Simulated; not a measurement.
## Calculated 139La NMR of the central transition for NaLaMgWO₆

Cell: a structure deposited in the COD, its atoms then relaxed with PBE in this cell.

```cif
data_NaLaMgWO6
_symmetry_space_group_name_H-M 'C2/m'
_symmetry_Int_Tables_number 12
_cell_length_a 7.8074
_cell_length_b 7.8158
_cell_length_c 7.8977
_cell_angle_alpha 90.000
_cell_angle_beta 90.136
_cell_angle_gamma 90.000
loop_
_atom_site_label
_atom_site_type_symbol
_atom_site_symmetry_multiplicity
_atom_site_Wyckoff_symbol
_atom_site_fract_x
_atom_site_fract_y
_atom_site_fract_z
Na Na 4 h 0.5000 0.7494 0.5000
La La 4 g 0.5000 0.7473 0.0000
Mg Mg 4 i 0.7481 0.0000 0.7451
W W 4 i 0.2480 0.0000 0.7332
O9 O 4 i 0.6959 0.0000 0.4911
O11 O 4 i 0.8056 0.0000 0.0061
O13 O 4 i 0.4903 0.0000 0.8097
O15 O 4 i 0.0099 0.0000 0.7032
O17 O 8 j 0.2518 0.7581 0.7681
```

One atom of each set is listed; the run and its k-mesh use a cell of 20 atoms with edges of 5.52, 5.52, 7.90 Å.

All values are calculated (DFT, r2SCAN, plane waves and PAW, scalar-relativistic, 500 eV cutoff, Γ-centred 4×4×3 k-points, Fermi–Dirac smearing 0.02 eV), not measured.

139La has I = 7/2 and Q = 206.0 mb (Pyykkö 2018); at 9.4 T its Larmor frequency is ν₀ = 57.0 MHz (from the bare nuclear moment; shielding lowers the observed one by a per cent or two). Only the quadrupole interaction is simulated: positions count from each site's isotropic chemical shift, and shift anisotropy, dipolar and J coupling are left out.

Question: What does the 139La spectrum (static powder) show for each site?

Answer: 

| site | first shell | C_Q (MHz) | η | P_Q (MHz) | δ_QIS (ppm) | breadth (kHz) |
| --- | --- | --- | --- | --- | --- | --- |
| La | 12 O at 2.46–3.10 Å | -73.8 | 0.38 | 75.5 | -4485 | 1699 |

δ_QIS = −(ν_Q²/30ν₀²)[I(I+1) − 3/4](1 + η²/3) × 10⁶ ppm with ν_Q = 3|C_Q|/[2I(2I−1)]; it falls as 1/B₀² in ppm, and the breadth as 1/B₀ in kHz.

The largest force is 0.4 eV/Å, so the atoms aren't at the calculated equilibrium and relaxing them would move these values. Without spin–orbit coupling (the program notes it for La) the gradients can shift by some per cent, and by up to a factor of two, as the program warns.

Timing: the run behind this (20 atoms in its input) took 26 s of wall time on one thread of AMD EPYC 9R45 (Zen 5). Command: `dft run input.yaml --threads 1 --pin off --max-ram 3072MiB --backend cpu --events-out ev --progress --plain --runs-dir out`. The host was shared, so the time is rough. The program was a development build.
